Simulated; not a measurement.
AlB3As4, ordered on the zincblende lattice (Amm2) with 8 atoms a cell was put through the program (plane waves). The geometry is the r2SCAN minimum.

Structure:
```
CELL_PARAMETERS angstrom
3.53097 0.00000 0.00000
0.00000 3.57356 5.08333
0.00000 -3.57356 5.08333
ATOMIC_POSITIONS crystal
B 0.00000 0.99708 0.99708
B 0.50000 0.99621 0.50531
B 0.50000 0.50531 0.99621
Al 0.00000 0.49908 0.49908
As 0.50000 0.12366 0.12366
As 0.00000 0.10004 0.63399
As 0.00000 0.63399 0.10004
As 0.50000 0.64463 0.64463
```

Abridged output:
```
Crystal: 8 atoms, lattice volume = 128.284 Å³
Basis set: ecut = 500 eV, 3283 PW (Γ)
Bands: 44, of which v1, the nominal top of the filled ones, is band 36 counted from 1 (35 counted from 0)
Symmetry: 4 space group operations
k-points: 52 of 96 (irreducible under 1 space group operation, time reversal used)
preconditioner: auto → Resta (q_TF=auto, 2.478 Å⁻¹)  ε∞=4.3  [insulator: Δε(μ)=0.749 eV  ℏωp=18.5 eV]
SCF 1 converged in 10 iterations: F = -20468.456184 eV  dr2 = 3.64e-11
SCF 1 converged in 5 iterations: F = -20468.308921 eV  dr2 = 8.66e-9
Free energy (F): -20468.456184 eV
Fermi energy:    9.762017 eV
--- Per-component energies (eV) ---
  E_band       = -979.944966
  E_kinetic    = 575.511993
  E_local      = -7445.391390
  E_nonlocal   = -2632.615711
  E_hartree    = 4063.308413
  E_xc         = -426.257724
  E_vxc        = -489.725304
  E_paw        = -8108.292064
  E_vpaw       = 861.436291
  E_vtau       = 24.222384
  E_ewald      = -6488.774607
  E_core_change = -5.945065
--- Dielectric response (ions clamped): 3 representative field directions + reference, inside a basis on a mesh of 768 k-points ---
  ε∞ (high-frequency dielectric tensor):
        9.802901     0.000000     0.000000
        0.000000     9.947864     0.000000
        0.000000     0.000000     9.992335
  Born effective charges Z* (e; rows j = field, columns β = displacement):
    site 0:
         0.13786    0.00000    0.00000
         0.00000    0.10736    0.00000
         0.00000    0.00000    0.33241
    site 1:
         0.50697    0.00000    0.00000
         0.00000    0.52945   -0.07114
         0.00000   -0.01420    0.31991
    site 2:
         0.50697    0.00000    0.00000
         0.00000    0.52945    0.07114
         0.00000    0.01420    0.31991
    site 3:
         1.59875    0.00000    0.00000
         0.00000    1.65312    0.00000
         0.00000    0.00000    1.82888
    site 4:
        -0.07561    0.00000    0.00000
         0.00000   -0.01305    0.00000
         0.00000    0.00000   -0.08247
    site 5:
        -0.71960    0.00000    0.00000
         0.00000   -0.69939    0.14253
         0.00000    0.11018   -0.70637
    site 6:
        -0.71960    0.00000    0.00000
         0.00000   -0.69939   -0.14253
         0.00000   -0.11018   -0.70637
    site 7:
        -1.23572    0.00000    0.00000
         0.00000   -1.40754    0.00000
         0.00000    0.00000   -1.30590
  ε∞ is read to err by 5.1e-2, Z* by 2.7e-2 e
```

**Question.** Which of these blocks stood in the input: relax, gw, phonons, dielectric, magnetization (spin_orbit)?

**Answer.** dielectric. A response with clamped ions alone is the dielectric block.

**Question.** Which k mesh was typed?

**Answer.** 6×4×4, Γ-centred. This is one of several that fit.

**Question.** How were the bands filled?

**Answer.** Fixed occupations.

**Question.** Which functional?

**Answer.** r2SCAN. The term E_vtau belongs to a meta-GGA, which reads the kinetic-energy density. The lines shown narrow the functional down without fixing it; this is the one that was run.

Command: `dft run input.yaml --threads 4 --pin off --max-ram 6451MiB --backend cpu --events-out ev --progress --plain --runs-dir out`. It took 3.2 min on 4 threads of Intel(R) Xeon(R) Platinum 8375C CPU @ 2.90GHz (Ice Lake), on a shared host, load about 0.1 per core; peak host memory 2.7 GiB.

These are computed values for a spin-unpolarised cell that may be hypothetical; none is a measurement.
